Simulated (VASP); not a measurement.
# BaS in VASP: work function with PBE+D3(BJ)

Aim: the work function of BaS with PBE+D3(BJ).

Program: VASP 6.6.1. These are calculated values, not measurements. Logs are shortened: lines on timing, memory, paths and dates and some standing lists are left out, and cuts for length are marked.

## 1. Starting point

The cell holds a slab with vacuum, 16 atoms: a = 4.518 Å, b = 6.389 Å, c = 29.812 Å, α = 90.00°, β = 90.00°, γ = 90.00°.

The cell was built by a generator and needn't be a form met in nature.

## 2. Work function, PBE+D3(BJ)

The input, INCAR:

```
ALGO = Fast
DIPOL = 0.5 0.5 0.500
EDIFF = 1E-7
ENCUT = 520
GGA = PE
IDIPOL = 3
ISIF = 2
ISMEAR = 0
IVDW = 12
LASPH = T
LCHARG = T
LDIPOL = T
LELF = T
LREAL = F
LVACPOTAV = T
LVHAR = T
LWAVE = F
NELM = 100
PREC = Accurate
SIGMA = 0.03
```

The input, KPOINTS:

```
k-points
0
Gamma
  6 4 1
```

The input, POSCAR:

```
BaS                                     
1.0
    4.5175920900      0.0000000000      0.0000000000
    0.0000000000      6.3888400000      0.0000000000
    0.0000000000      0.0000000000     29.8115264900
  Ba              S             
     8     8
Direct
     0.0000000000000000    0.0000000000000000    0.2380359993671624
     0.5000000000000000    0.5000000000000000    0.3079490315222329
     0.0000000000000000    0.0000000000000000    0.3866825020889696
     0.5000000000000000    0.5000000000000000    0.4618451476845987
     0.0000000000000000    0.0000000000000000    0.5381548523154013
     0.5000000000000000    0.5000000000000000    0.6133208579110312
     0.0000000000000000    0.0000000000000000    0.6920509684777671
     0.5000000000000000    0.5000000000000000    0.7619640006328376
     0.0000000000000000    0.5000000000000000    0.2379897460186843
     0.5000000000000000    0.0000000000000000    0.3071053573001744
     0.0000000000000000    0.5000000000000000    0.3876485069562962
     0.5000000000000000    0.0000000000000000    0.4608199015146984
     0.0000000000000000    0.5000000000000000    0.5391800984853019
     0.5000000000000000    0.0000000000000000    0.6123548530437046
     0.0000000000000000    0.5000000000000000    0.6928946426998256
     0.5000000000000000    0.0000000000000000    0.7620102539813158
```

Potentials or basis: VASP PAW PBE potentials, release 64 (Ba_sv, S).

The run is started by

```console
cat potpaw_PBE.64/Ba_sv/POTCAR potpaw_PBE.64/S/POTCAR > POTCAR
mpirun -np 1 vasp_std > vasp.out
```

OUTCAR:

```text
EDIFF = 1E-7
   ENCUT = 520
   GGA = PE
   ISIF = 2
   ISMEAR = 0
   IVDW = 12
   LASPH = T
   LREAL = F
   NELM = 100
   PREC = Accurate
 IVDW          = 12

 ion  position               nearest neighbor table
   1  0.000  0.000  0.238-  10 3.06  10 3.06   9 3.19   9 3.19   3 4.43   2 4.43   2 4.43   2 4.43
                             2 4.43
   2  0.500  0.500  0.308-   9 3.07   9 3.07  10 3.19  10 3.19  11 3.28  11 3.28   1 4.43   1 4.43
                             1 4.43   1 4.43   3 4.56   3 4.56   3 4.56   3 4.56   4 4.59
   3  0.000  0.000  0.387-  12 3.16  12 3.16  11 3.19  11 3.19  10 3.28  10 3.28   1 4.43   4 4.51
                             4 4.51   4 4.51   4 4.51   5 4.52   2 4.56   2 4.56   2 4.56   2 4.56
   4  0.500  0.500  0.462-  11 3.16  11 3.16  12 3.19  12 3.19  13 3.23  13 3.23   3 4.51   3 4.51
                             3 4.51   3 4.51   6 4.52   5 4.53   5 4.53   5 4.53   5 4.53   2 4.59
   5  0.000  0.000  0.538-  14 3.16  14 3.16  13 3.19  13 3.19  12 3.23  12 3.23   6 4.51   6 4.51
                             6 4.51   6 4.51   3 4.52   4 4.53   4 4.53   4 4.53   4 4.53   7 4.59
   6  0.500  0.500  0.613-  13 3.16  13 3.16  14 3.19  14 3.19  15 3.28  15 3.28   8 4.43   5 4.51
                             5 4.51   5 4.51   5 4.51   4 4.52   7 4.56   7 4.56   7 4.56   7 4.56
   7  0.000  0.000  0.692-  16 3.07  16 3.07  15 3.19  15 3.19  14 3.28  14 3.28   8 4.43   8 4.43
                             8 4.43   8 4.43   6 4.56   6 4.56   6 4.56   6 4.56   5 4.59
   8  0.500  0.500  0.762-  15 3.06  15 3.06  16 3.19  16 3.19   6 4.43   7 4.43   7 4.43   7 4.43
                             7 4.43
   9  0.000  0.500  0.238-   2 3.07   2 3.07   1 3.19   1 3.19
  10  0.500  0.000  0.307-   1 3.06   1 3.06   2 3.19   2 3.19   3 3.28   3 3.28
  11  0.000  0.500  0.388-   4 3.16   4 3.16   3 3.19   3 3.19   2 3.28   2 3.28
  12  0.500  0.000  0.461-   3 3.16   3 3.16   4 3.19   4 3.19   5 3.23   5 3.23
  13  0.000  0.500  0.539-   6 3.16   6 3.16   5 3.19   5 3.19   4 3.23   4 3.23
  14  0.500  0.000  0.612-   5 3.16   5 3.16   6 3.19   6 3.19   7 3.28   7 3.28
  15  0.000  0.500  0.693-   8 3.06   8 3.06   7 3.19   7 3.19   6 3.28   6 3.28
  16  0.500  0.000  0.762-   7 3.07   7 3.07   8 3.19   8 3.19

  LATTYP: Found a simple orthorhombic cell.
 ALAT       =     4.5175920900
 B/A-ratio  =     1.4142135617
 C/A-ratio  =     6.5989858969

  Lattice vectors:

 A1 = (   4.5175920900,   0.0000000000,   0.0000000000)
 A2 = (   0.0000000000,   6.3888400000,   0.0000000000)
 A3 = (   0.0000000000,   0.0000000000,  29.8115264900)

Analysis of symmetry for initial positions (statically):
=====================================================================
 Subroutine PRICEL returns:
 Original cell was already a primitive cell.

 Routine SETGRP: Setting up the symmetry group for a
 simple orthorhombic supercell.

 Subroutine GETGRP returns: Found  8 space group operations
 (whereof  4 operations were pure point group operations)
 out of a pool of  8 trial point group operations.

The static configuration has the point symmetry C_2v.
 The point group associated with its full space group is D_2h.

Analysis of symmetry for dynamics (positions and initial velocities):
=====================================================================
 Subroutine PRICEL returns:
 Original cell was already a primitive cell.

 Routine SETGRP: Setting up the symmetry group for a
 simple orthorhombic supercell.

 Subroutine GETGRP returns: Found  8 space group operations
 (whereof  4 operations were pure point group operations)
 out of a pool of  8 trial point group operations.

The dynamic configuration has the point symmetry C_2v.
 The point group associated with its full space group is D_2h.

 Subroutine INISYM returns: Found  8 space group operations
 (whereof  4 operations are pure point group operations),
 and found     1 'primitive' translations

----------------------------------------------------------------------------------------

                                     Primitive cell

  volume of cell :     860.4254

  direct lattice vectors                    reciprocal lattice vectors
     4.517592090  0.000000000  0.000000000     0.221356860  0.000000000  0.000000000
     0.000000000  6.388840000  0.000000000     0.000000000  0.156522937  0.000000000
     0.000000000  0.000000000 29.811526490     0.000000000  0.000000000  0.033544072

  length of vectors
     4.517592090  6.388840000 29.811526490     0.221356860  0.156522937  0.033544072

  position of ions in fractional coordinates (direct lattice)
     0.000000000  0.000000000  0.238035999
     0.500000000  0.500000000  0.307949032
     0.000000000  0.000000000  0.386682502
[... 55 lines left out ...]
 ===========================================

 Found     12 irreducible k-points:

 Following reciprocal coordinates:
            Coordinates               Weight
  0.000000  0.000000  0.000000      1.000000
  0.166667  0.000000  0.000000      2.000000
  0.333333  0.000000  0.000000      2.000000
  0.500000  0.000000  0.000000      1.000000
  0.000000  0.250000  0.000000      2.000000
  0.166667  0.250000  0.000000      4.000000
  0.333333  0.250000  0.000000      4.000000
  0.500000  0.250000  0.000000      2.000000
  0.000000  0.500000  0.000000      1.000000
  0.166667  0.500000  0.000000      2.000000
  0.333333  0.500000  0.000000      2.000000
  0.500000  0.500000  0.000000      1.000000
   k-points           NKPTS =     12   k-points in BZ     NKDIM =     12   number of bands    NBANDS=     76
   number of dos      NEDOS =    301   number of ions     NIONS =     16
   total plane-waves  NPLWV = 387072
   dimension x,y,z NGX =    36 NGY =   48 NGZ =  224
   dimension x,y,z NGXF=    72 NGYF=   96 NGZF=  448
   ions per type =               8   8
   NGX,Y,Z   is equivalent  to a cutoff of  13.25, 12.49, 12.49 a.u.
   NGXF,Y,Z  is equivalent  to a cutoff of  26.50, 24.98, 24.98 a.u.
 SYSTEM =  unknown system
   PREC   = accura    normal or accurate (medium, high low for compatibility)
   ISTART =      0    job   : 0-new  1-cont  2-samecut
   ICHARG =      2    charge: 1-file 2-atom 10-const
   ISPIN  =      1    spin polarized calculation?
   LNONCOLLINEAR =      F non collinear calculations
   LSORBIT =      F    spin-orbit coupling
   LASPH  =      T    aspherical Exc in radial PAW
   ENCUT  =  520.0 eV  38.22 Ry    6.18 a.u.   8.40 11.88 55.43*2*pi/ulx,y,z
   NELM   =    100;   NELMIN=  2; NELMDL= -5     # of ELM steps
   EDIFF  = 0.1E-06   stopping-criterion for ELM
   LREAL  =      F    real-space projection
   EDIFFG = 0.1E-05   stopping-criterion for IOM
   NSW    =      0    number of steps for IOM
   IBRION =     -1    ionic relax: 0-MD 1-quasi-New 2-CG
   NFREE  =      0    steps in history (QN), initial steepest desc. (CG)
   ISIF   =      2    stress and relaxation
   ISYM   =      2    0-nonsym 1-usesym 2-fastsym
   POTIM  = 0.5000    time-step for ionic-motion
   TEBEG  =    0.0;   TEEND  =   0.0 temperature during run
   PSTRESS=    0.0 pullay stress
   NELECT =     128.0000    total number of electrons
   NUPDOWN=      -1.0000    fix difference up-down
   EMIN   =  10.00;   EMAX   =-10.00  energy-range for DOS
   EFERMI =   0.00;   METHOD = LEGACY
   ISMEAR =     0;   SIGMA  =   0.03  broadening in eV -4-tet -1-fermi 0-gaus
   EFERMI_NEDOS =   21; number of points for ismear=-14 and -15
   IALGO  =     68    algorithm
   IMIX   =      4    mixing-type and parameters
     AMIX     =   0.40;   BMIX     =  1.00
     AMIX_MAG =   1.60;   BMIX_MAG =  1.00
  volume/ion in A,a.u.               =      53.78       362.90
  Fermi-wavevector in a.u.,A,eV,Ry     =   0.867442  1.639228 10.237778  0.752455
  Thomas-Fermi vector in A             =   1.985976
   LORBIT       =      0    0 simple, 1 ext, 2 COOP (PROOUT), +10 PAW based schemes
   GGA     = PE    functional components
   LHFCALC =     F    Hartree Fock is set to
   AEXX    =    0.0000 exact exchange contribution
   IVDW    =    12    specifies the selected vdW correction
   LEPSILON=     F    determine dielectric tensor
   LRPA    =     F    only Hartree local field effects (RPA)
 non-spin polarized calculation
 RMM-DIIS sequential band-by-band and
 Gauss-broadening in eV      SIGMA  =   0.03
  energy-cutoff  :      520.00
  volume of cell :      860.43
 maximum number of plane-waves:     23213
 NGX is ok and might be reduce to    36
   NGX = 17   NGY = 23   NGZ =111

 number of electron     127.9999989 magnetization

 dipolmoment           0.000000      0.000000     -0.001850 electrons x Angstroem

 Free energy of the ion-electron system (eV)
  ---------------------------------------------------
  ext. energy  EPLUGINS =         0.00000000
  ---------------------------------------------------
  free energy    TOTEN  =       -79.13923618 eV

  energy without entropy =      -79.13923618  energy(sigma->0) =      -79.13923618

 E-fermi :  -0.1530     XC(G=0):  -5.6695

 val. band max:       -0.3012277344   @ k =   0.0000   0.0000   0.0000
 cond. band min:       1.4420214242   @ k =   0.5000   0.0000   0.0000
 fundamental gap:      1.7432491586
 Fermi energy:        -0.1530340943

 k-point     1 :       0.0000    0.0000    0.0000
  band No.  band energies     occupation
      1     -27.7087      2.00000
      2     -27.6970      2.00000
      3     -27.0392      2.00000
      4     -27.0333      2.00000
      5     -26.8551      2.00000
      6     -26.8283      2.00000
[... 937 lines left out ...]
     75       4.2229      0.00000
     76       4.2290      0.00000

------------------------ aborting loop because EDIFF is reached ----------------------------------------

 Edisp (eV)   -3.79359

 E8    (eV) :    -1.8934

  FORCE on cell =-STRESS in cart. coord.  units (eV):
  Direction    XX          YY          ZZ          XY          YZ          ZX
  --------------------------------------------------------------------------------------
  -------------------------------------------------------------------------------------
  Total       2.13137    -5.61743    -0.34175     0.00000     0.00000     0.00000
  in kB       3.96876   -10.46008    -0.63637     0.00000     0.00000     0.00000
  external pressure =       -2.38 kB  Pullay stress =        0.00 kB

 VOLUME and BASIS-vectors are now :
 -----------------------------------------------------------------------------
  energy-cutoff  :      520.00
  volume of cell :      860.43
      direct lattice vectors                 reciprocal lattice vectors
     4.517592090  0.000000000  0.000000000     0.221356860  0.000000000  0.000000000
     0.000000000  6.388840000  0.000000000     0.000000000  0.156522937  0.000000000
     0.000000000  0.000000000 29.811526490     0.000000000  0.000000000  0.033544072

 POSITION                                       TOTAL-FORCE (eV/Angst)
 -----------------------------------------------------------------------------------
      0.00000      0.00000      7.09622         0.000000      0.000000      0.004088
      2.25880      3.19442      9.18043         0.000000      0.000000      0.000170
      0.00000      0.00000     11.52760         0.000000      0.000000      0.004248
      2.25880      3.19442     13.76831         0.000000      0.000000     -0.003740
      0.00000      0.00000     16.04322         0.000000      0.000000      0.003740
      2.25880      3.19442     18.28403         0.000000      0.000000     -0.004248
[... 8 lines left out ...]
      0.00000      3.19442     20.65625         0.000000      0.000000     -0.006033
      2.25880      0.00000     22.71669         0.000000      0.000000     -0.000532
 -----------------------------------------------------------------------------------
    total drift:                                0.000000      0.000000     -0.191102

  FREE ENERGIE OF THE ION-ELECTRON SYSTEM (eV)
  ---------------------------------------------------
  free  energy   TOTEN  =       -82.9328288803 eV

  energy  without entropy=      -82.9328288803  energy(sigma->0) =      -82.93282888

 vacuum level on the upper side and lower side of the slab         3.492         3.503
```

Wall time 28 min (1 thread of Intel Xeon 6975P-C (Granite Rapids), shared host); peak memory 1.1 GiB.

Results:

| Property | Result |
| --- | --- |
| Free energy | -82.9328 eV |
| Largest force | 0.006 eV/Å |
| Band gap on the k mesh | 1.74 eV, indirect (least direct gap 1.79 eV) |
| Dispersion energy per atom | -0.237 eV |
| Ionisation potential of the upper face | 3.79 eV |

Forces in eV/Å, atoms in the order of the input:
```
Ba   0.000  0.000  0.004
Ba   0.000  0.000  0.000
Ba   0.000  0.000  0.004
Ba   0.000  0.000 -0.004
Ba   0.000  0.000  0.004
Ba   0.000  0.000 -0.004
Ba   0.000  0.000  0.000
Ba   0.000  0.000 -0.004
S    0.000  0.000  0.001
S    0.000  0.000  0.006
S    0.000  0.000  0.006
S    0.000  0.000  0.002
S    0.000  0.000 -0.002
S    0.000  0.000 -0.006
S    0.000  0.000 -0.006
S    0.000  0.000 -0.001
```

Caveat: spin-orbit coupling is left out, which moves the levels of the heavy elements.
